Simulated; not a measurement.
**Na started in the widest void in zincblende ZnSe, 65 atoms, charge +1**

Computed with an electronic-structure code, DFT, PBEsol, PAW, plane waves.

Command:

```sh
dft run in.yaml --threads 8 --pin off --max-ram 118750MiB --runs-dir r --events-out ev --progress --plain --backend cuda --devices 0,
```

The input less its lattice and atoms:

```yaml
crystal:
  symmetry: { detect: false }
kpoints:
  mp_grid: { grid: [1, 1, 1], shift: [0.25, 0.25, 0.25] }
hamiltonian:
  xc: pbesol
total_charge: 1
scf:
  occupations: { method: fermi_dirac, width: 0.01 }
relax:
  f_tol: 0.03
  max_steps: 80
  escape_saddle: false
  adjacent_minimum: "off"
output:
  forces: true
  eigenvalues: true
  populations: true
  charged_corrections: { epsilon: 8.6 }
```

Start:

```xyz
65
Lattice="11.2667 0.0000 0.0000 0.0000 11.2667 0.0000 0.0000 0.0000 11.2667" Properties=species:S:1:pos:R:3 pbc="T T T"
Zn    0.0206    0.0523    0.0386
Zn    0.0162    0.0055    5.6533
Zn   11.2372    5.6290    0.0095
Zn   11.2440    5.6217    5.6112
Zn    5.6286    0.0103   11.2107
Zn    5.6330   11.2495    5.6225
Zn    5.6270    5.6321   11.2666
Zn    5.5798    5.6442    5.6295
Zn    2.8492    2.8160    0.0102
Zn    2.8131    2.7919    5.6230
Zn    2.8453    8.4651   11.2540
Zn    2.8068    8.4575    5.6556
Zn    8.4383    2.8707   11.2430
Zn    8.4327    2.8470    5.6350
Zn    8.4586    8.4251    0.0091
Zn    8.4353    8.4625    5.6167
Zn    2.8238   11.2601    2.8369
Zn    2.7853   11.2410    8.4403
Zn    2.8312    5.6119    2.7950
Zn    2.8575    5.6494    8.4589
Zn    8.4068   11.2414    2.8202
Zn    8.4370    0.0100    8.4390
Zn    8.4159    5.6443    2.7928
Zn    8.4221    5.6245    8.4532
Zn    0.0043    2.8172    2.7921
Zn   11.2529    2.8312    8.4572
Zn    0.0023    8.4628    2.7981
Zn   11.2644    8.4291    8.4712
Zn    5.6151    2.8050    2.8543
Zn    5.6421    2.8374    8.4492
Zn    5.6519    8.4414    2.8188
Zn    5.6427    8.4347    8.4570
Se    1.3891    1.4466    1.4147
Se    1.4216    1.4071    7.0266
Se    1.4093    7.0315    1.4196
Se    1.4035    7.0457    7.0326
Se    7.0345    1.3978    1.3925
Se    7.0453    1.4180    7.0441
Se    7.0943    7.0315    1.3687
Se    7.0426    7.0173    7.0243
Se    4.2249    4.2009    1.4244
Se    4.2200    4.2334    7.0545
Se    4.2314    9.8790    1.4234
Se    4.2093    9.8644    7.0760
Se    9.8473    4.2358    1.4001
Se    9.8638    4.2105    7.0449
Se    9.8653    9.8805    1.4241
Se    9.8770    9.8631    7.0612
Se    4.2211    1.4264    4.2344
Se    4.2282    1.3861    9.8545
Se    4.2208    7.0336    4.2326
Se    4.2457    7.0137    9.8382
Se    9.8692    1.3843    4.2765
Se    9.8336    1.3760    9.8381
Se    9.8999    7.0545    4.2427
Se    9.8765    7.0141    9.8230
Se    1.4032    4.2083    4.2398
Se    1.3881    4.2237    9.8544
Se    1.4299    9.8281    4.1996
Se    1.4071    9.8909    9.8544
Se    7.0308    4.2105    4.2486
Se    7.0327    4.2129    9.8829
Se    7.0581    9.8519    4.2019
Se    7.0561    9.8852    9.8431
Na    5.6203    5.6559    8.4275
```

Steps:

| step | energy less the first (eV) | largest force component (eV/Å) |
| --- | --- | --- |
| start | 0.000 | 1.314 |
| 1 | -0.964 | 0.474 |
| 2 | -1.085 | 0.046 |
| 3 | -1.085 | 0.046 |
| 4 | -1.088 | 0.017 |

A structure on the way, about -0.96 eV from the start:

```
Zn Se Na
1.0
    11.26675    0.00000    0.00000
     0.00000   11.26675    0.00000
     0.00000    0.00000   11.26675
Zn Se Na
32 32 1
Direct
  0.00129 0.00241 0.00289
  0.99872 0.00175 0.49939
  0.99898 0.49889 0.00133
  0.99853 0.49982 0.49795
  0.50046 0.00179 0.99745
  0.49987 0.99955 0.49968
  0.49982 0.50017 0.00455
  0.49729 0.50005 0.49472
  0.25157 0.24933 0.00121
  0.24408 0.24320 0.49451
  0.24591 0.75619 0.00511
  0.24797 0.75070 0.50020
  0.75498 0.24782 0.00396
  0.75024 0.25087 0.49846
  0.75088 0.74963 0.00256
  0.75544 0.75579 0.49463
  0.24949 0.99793 0.25126
  0.24749 0.99735 0.74928
  0.24937 0.49955 0.24836
  0.24670 0.50072 0.75083
  0.74911 0.99871 0.24960
  0.75055 0.00075 0.75039
  0.74891 0.50085 0.24863
  0.75439 0.50053 0.75007
  0.00163 0.24771 0.24907
  0.99970 0.25094 0.75061
  0.00036 0.75139 0.24925
  0.99945 0.74924 0.75084
  0.49969 0.24857 0.25143
  0.50043 0.24541 0.74952
  0.49991 0.75141 0.25108
  0.50076 0.75452 0.75087
  0.12563 0.12495 0.12549
  0.12387 0.12328 0.62529
  0.12376 0.62438 0.12517
  0.12400 0.62528 0.62406
  0.62504 0.12414 0.12559
  0.62640 0.12427 0.62386
  0.62611 0.62628 0.12538
  0.63006 0.62888 0.61927
  0.37461 0.37402 0.12628
  0.36937 0.37013 0.62099
  0.37662 0.87702 0.12553
  0.37391 0.87494 0.62455
  0.87623 0.37476 0.12719
  0.87564 0.37384 0.62407
  0.87607 0.87547 0.12546
  0.87642 0.87625 0.62617
  0.37510 0.12382 0.37385
  0.37340 0.12327 0.87483
  0.37389 0.62527 0.37386
  0.37046 0.62852 0.87918
  0.87438 0.12441 0.37427
  0.87584 0.12365 0.87431
  0.87660 0.62467 0.37367
  0.87639 0.62543 0.87591
  0.12377 0.37506 0.37420
  0.12456 0.37361 0.87603
  0.12438 0.87478 0.37485
  0.12327 0.87613 0.87501
  0.62566 0.37400 0.37409
  0.62932 0.36964 0.87991
  0.62520 0.87606 0.37396
  0.62681 0.87592 0.87606
  0.49896 0.50184 0.74849
```

End:

```
Zn Se Na
1.0
    11.26675    0.00000    0.00000
     0.00000   11.26675    0.00000
     0.00000    0.00000   11.26675
Zn Se Na
32 32 1
Direct
  0.00008 0.00035 0.00071
  0.99982 0.00019 0.49924
  0.00009 0.50000 0.00056
  0.99995 0.49998 0.49942
  0.49999 0.00037 0.00047
  0.49989 0.00017 0.49955
  0.50011 0.50016 0.00887
  0.49997 0.50008 0.49149
  0.24944 0.24933 0.00071
  0.24290 0.24288 0.49286
  0.24311 0.75728 0.00726
  0.24924 0.75063 0.49935
  0.75720 0.24328 0.00710
  0.75070 0.24938 0.49922
  0.75104 0.75096 0.00109
  0.75726 0.75727 0.49311
  0.24929 0.99970 0.25006
  0.24935 0.99978 0.74987
  0.24940 0.49994 0.24990
  0.24169 0.50025 0.75026
  0.75042 0.99990 0.24997
  0.75055 0.00013 0.75010
  0.75051 0.50017 0.25009
  0.75882 0.50024 0.75003
  0.00008 0.24921 0.25001
  0.00011 0.24953 0.75001
  0.00017 0.75061 0.25008
  0.00023 0.75055 0.75014
  0.50002 0.24937 0.25006
  0.50020 0.24154 0.75018
  0.50003 0.75060 0.25032
  0.50020 0.75894 0.75022
  0.12467 0.12453 0.12512
  0.12349 0.12355 0.62513
  0.12366 0.62440 0.12590
  0.12340 0.62600 0.62354
  0.62443 0.12375 0.12588
  0.62611 0.12346 0.62351
  0.62628 0.62636 0.12629
  0.63113 0.63111 0.61848
  0.37354 0.37344 0.12609
  0.36817 0.36819 0.61827
  0.37552 0.87611 0.12611
  0.37349 0.87602 0.62347
  0.87613 0.37546 0.12616
  0.87608 0.37348 0.62348
  0.87535 0.87530 0.12526
  0.87617 0.87613 0.62551
  0.37512 0.12351 0.37353
  0.37337 0.12340 0.87587
  0.37336 0.62601 0.37340
  0.36861 0.63117 0.88117
  0.87487 0.12451 0.37438
  0.87597 0.12380 0.87436
  0.87599 0.62443 0.37369
  0.87624 0.62630 0.87627
  0.12352 0.37517 0.37356
  0.12350 0.37351 0.87607
  0.12445 0.87504 0.37466
  0.12361 0.87606 0.87449
  0.62603 0.37352 0.37341
  0.63109 0.36864 0.88106
  0.62432 0.87602 0.37384
  0.62635 0.87634 0.87639
  0.49989 0.50003 0.74985
```

The run converged.

Time: 11 s of wall time on one NVIDIA GB300 with 8 processor threads, on a host shared with other runs; peak host memory 2.3 GiB.

(1) How much energy did the relaxation gain, and which atom moved most?

The one k point has no symmetry partners, which can distort the end along one axis.

Answers

(1) 1.09 eV in 4 steps, from a start with small random displacements (neighbours that lie too close to an added atom are first pushed off); atom 13 (Zn) moved 0.19 Å, the median atom 0.04 Å (drift of the whole cell removed).
